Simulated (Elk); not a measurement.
**A metal with nuclear charge 42.60 (Mo–Tc)**

Fractional nuclear charges stand for the mean of neighbouring elements (the virtual-crystal approximation); no such atom exists.

Elk 11.2.3 (with local patches), all-electron APW+lo, PBE, scalar-relativistic bands, R·Kmax = 7.5, lmax = 8, energies extrapolated to zero smearing, Fermi–Dirac smearing of 0.082 eV, spheres of 2.46 bohr, meshes bcc 17×17×17, fcc 17×17×17, hcp 16×16×9; all structures at 15.84 Å³/atom, hcp at c/a = 1.62. For eight real non-magnetic metals such differences agreed with a second LAPW code within 2 meV/atom on the same meshes, but the meshes themselves leave up to 10 meV/atom. N(EF) comes from the interpolated density of states. The volume was set, not relaxed.

(1) Which structure is lowest at this volume?

Results:

(1) bcc, 37 meV/atom below fcc:

```json
{"structure": "bcc", "E − E(bcc, no spin) (meV/atom)": "0.0", "N(EF), interpolated DOS (states/eV/atom)": "1.26"}
{"structure": "fcc", "E − E(bcc, no spin) (meV/atom)": "36.6", "N(EF), interpolated DOS (states/eV/atom)": "1.07"}
{"structure": "hcp", "E − E(bcc, no spin) (meV/atom)": "51.9", "N(EF), interpolated DOS (states/eV/atom)": "1.43"}
```

Run times: 3 timed runs behind this took 29 to 71 s of wall time each, on one thread of Arm Neoverse N1. Launch command: `OMP_NUM_THREADS=1 elk`. The hosts were shared with other jobs, which can slow a run.
